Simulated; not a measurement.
# LuAsO4 (zircon): a single-point run

The task is a single-point run on LuAsO4 (zircon). The structure is shown as the input types it.

Method: DFT r2SCAN, scalar-relativistic, plane waves, PAW.

## (1) The system as given

Symmetry: I4_1/amd, No. 141, tetragonal system. Conventional cell: a = 6.957 Å, b = 6.957 Å, c = 6.234 Å, α = 90.00°, β = 90.00°, γ = 90.00°. Around As (site symmetry -4m2) lie 4 O at 1.69 Å. Lu (site symmetry -4m2) has 8 O at 2.25 to 2.38 Å as nearest neighbours. O (site symmetry m) is surrounded by 1 As at 1.69 Å and 2 Lu at 2.25 to 2.38 Å.

Structure file:

```cif
data_structure
_symmetry_space_group_name_H-M 'I4_1/amd:1'
_symmetry_Int_Tables_number 141
_cell_length_a 6.9574
_cell_length_b 6.9574
_cell_length_c 6.2338
_cell_angle_alpha 90.000
_cell_angle_beta 90.000
_cell_angle_gamma 90.000
_cell_volume 301.75
loop_
_atom_site_label
_atom_site_type_symbol
_atom_site_symmetry_multiplicity
_atom_site_Wyckoff_symbol
_atom_site_fract_x
_atom_site_fract_y
_atom_site_fract_z
_atom_site_occupancy
As1 As 4 b 0.00000 0.00000 0.50000 1
Lu1 Lu 4 a 0.00000 0.50000 0.25000 1
O1 O 16 h 0.50000 0.31701 0.82260 1
```

## (2) The calculation

File input.yaml:

```yaml
crystal:
  lattice:
    - [-3.4787123155, 3.4787123155, 3.1169041243]
    - [3.4787123155, -3.4787123155, 3.1169041243]
    - [3.4787123155, 3.4787123155, -3.1169041243]
  atoms:
    - { symbol: As, position: [0.5, 0.5, 0.0] }
    - { symbol: As, position: [0.25, 0.75, 0.5] }
    - { symbol: Lu, position: [0.75, 0.25, 0.5] }
    - { symbol: Lu, position: [0.0, 0.0, 0.0] }
    - { symbol: O, position: [0.13961326205, 0.322601478075, 0.817011783975] }
    - { symbol: O, position: [0.61038673795, 0.927398521925, 0.682988216025] }
    - { symbol: O, position: [0.2444103059, 0.927398521925, 0.317011783975] }
    - { symbol: O, position: [0.5055896941, 0.322601478075, 0.182988216025] }
    - { symbol: O, position: [0.677398521925, 0.86038673795, 0.182988216025] }
    - { symbol: O, position: [0.072601478075, 0.7555896941, 0.682988216025] }
    - { symbol: O, position: [0.072601478075, 0.38961326205, 0.317011783975] }
    - { symbol: O, position: [0.677398521925, 0.4944103059, 0.817011783975] }
basis:
  ecutwfc: "80 eV"
  ecutrho_ratio: 4
kpoints:
  mp_grid: { grid: [4, 4, 4] }
hamiltonian:
  xc: r2scan
scf:
  occupations: { method: gaussian, width: 0.05 }
  max_iter: 60
output:
  forces: true
  stress: true
```

The run is started by

```console
$ dft run input.yaml --threads 4 --pin off --max-ram 8192MiB --backend cpu --events-out ev --progress --plain --runs-dir out
```

**Question.** How will this run end, and is anything wrong with its input?

The run converged and reported no error, with warnings (cutoff below recommended). It gives a pressure of -84 GPa and a largest force of 21.8 eV/Å, which is large.

Look at the input: basis.ecutwfc is 80 eV. The cutoff lies far under what these potentials need. The potentials' recommended cutoff is 500 eV.

Run again and compare: set basis.ecutwfc to 500.

Of two timed runs behind this (inputs of 12 atoms), the shorter took 1.2 s of wall time and the longer 24 s, on 4 threads of Intel Xeon Platinum 8488C (Sapphire Rapids). Among them: r2SCAN single point, 24 s. The hosts were shared, and the program was a development build.
